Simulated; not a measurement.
Equation of state of titanium, fcc

The calculation used DFT, RPBE, plane waves (420 eV) with PAW, scalar-relativistic. (PAW data from PBE, frozen cores regenerated.)

The cell is scaled uniformly from the relaxed one, with fractional coordinates and shape fixed. Energies are extrapolated to zero smearing, pressures are those at the given smearing. Magnetic state: spin not included.

| V (Å³/atom) | E − E₀ (meV/atom) | P (GPa) |
| --- | --- | --- |
| 15.807 | 93.8 | 15.97 |
| 16.526 | 38.0 | 9.65 |
| 17.244 | 8.2 | 4.38 |
| 17.963 | 0.0 | -0.02 |
| 18.681 | 9.9 | -3.69 |
| 19.400 | 34.9 | -6.76 |
| 20.118 | 72.4 | -9.30 |

Q: Fit a third-order Birch-Murnaghan equation.

A: V₀ = 17.91 Å³/atom, B₀ = 101 GPa, B₀′ = 3.5.

Timing: 7 timed runs behind this (RPBE equation of state) took 0.71 to 1.2 s of wall time each (median 0.85 s), on 2 threads of Arm Neoverse V1. The hosts were shared with other jobs. The program was a development build.
